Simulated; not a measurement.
The calculation used an electronic-structure code, DFT PBE, scalar-relativistic, plane waves, PAW. Cutoff 420 eV, Γ-centred meshes of about 0.25 Å⁻¹ or finer for metals and 0.3 Å⁻¹ for insulators (2π included), Gaussian smearing. No spin polarisation.

All energies are static (0 K, no zero-point motion).

Two forms of Mg3CdS2 were relaxed alike.

A.

```xyz
6
Lattice="3.6451 0.0000 0.0000 -1.8225 3.1567 0.0000 0.0000 0.0000 11.2175" Properties=species:S:1:pos:R:3 pbc="T T T"
Mg    1.8225    1.0522    6.9128
Mg    0.0000    2.1045    3.8383
Mg    0.0000    0.0000    0.7961
Cd    0.0000    0.0000    9.2263
S     0.0000    0.0000    5.3244
S     1.8225    1.0522    2.2668
```

B.

```xyz
12
Lattice="3.6209 0.0000 0.0000 -1.8104 3.1358 0.0000 0.0000 0.0000 21.5529" Properties=species:S:1:pos:R:3 pbc="T T T"
Mg    1.8104    1.0453   18.4862
Mg    0.0000    0.0000    0.0000
Mg    0.0000    2.0905    3.0667
Mg    0.0000    0.0000   10.7765
Mg    0.0000    2.0905    7.7097
Mg    1.8104    1.0453   13.8432
Cd    0.0000    0.0000    5.3882
Cd    0.0000    0.0000   16.1647
S     0.0000    2.0905   20.0235
S     1.8104    1.0453    1.5295
S     0.0000    2.0905   12.3059
S     1.8104    1.0453    9.2470
```

Question: Which would you expect to be lower, and how large is the difference?

Answer: B is lower, by 49 meV/atom. A has space group P3m1 (No. 156), 21.5 Å³/atom and no gap on its mesh; B has space group P6_3/mmc (No. 194), 20.4 Å³/atom and no gap. Counting S atoms around Cd and Mg (those within 1.25 times the shortest such distance or 1.15 times the sum of covalent radii, 1.27 where that leaves under three; a plus sign parts nearer from farther groups; the shortest distance is added where it exceeds 1.18 times the sum of covalent radii; a slash parts the counts of unlike sites), A has Mg 3/6, Cd 1+3 from 3.9 Å and B has Mg 3/6, Cd 6 from 4.4 Å. The denser one is the lower, and pressure would at first widen the difference. In A, Mg on its first site is surrounded by 3 S at 2.64 Å, 3 Cd at 3.13 Å and 9 Mg at 3.65–3.73 Å; around Cd lie 1 Mg at 2.79 Å and 3 Mg at 3.13 Å; around S on its first site lie 6 Mg at 2.58–2.64 Å; 3 more sites not described. In B, Mg on a site of symmetry 3m is surrounded by 3 S at 2.59 Å, 3 Cd at 3.12 Å and 9 Mg at 3.62–3.71 Å; around Cd lie 6 Mg at 3.12 Å and 6 Cd at 3.62 Å; around S lie 6 Mg at 2.59 Å; 1 more site not described. Both come from trial cells of a structure search.

The zero gap of P3m1 may come from the functional, which often closes small gaps, or the cell may be a true semimetal. With atoms moved at random, A (by 41 meV/atom) fell into a lower structure and B came back.

Of two of the runs behind this (PBE cell relaxation; inputs of 6 to 12 atoms), the shorter took 68 s of wall time and the longer 98 s, on one thread of Intel Xeon 6975P-C (Granite Rapids). Launch command: `dft run input.yaml --threads 1 --pin off --max-ram 2560MiB --backend cpu --events-out ev --progress --plain --runs-dir out`. The hosts were shared, so the times are rough. The program was a development build.
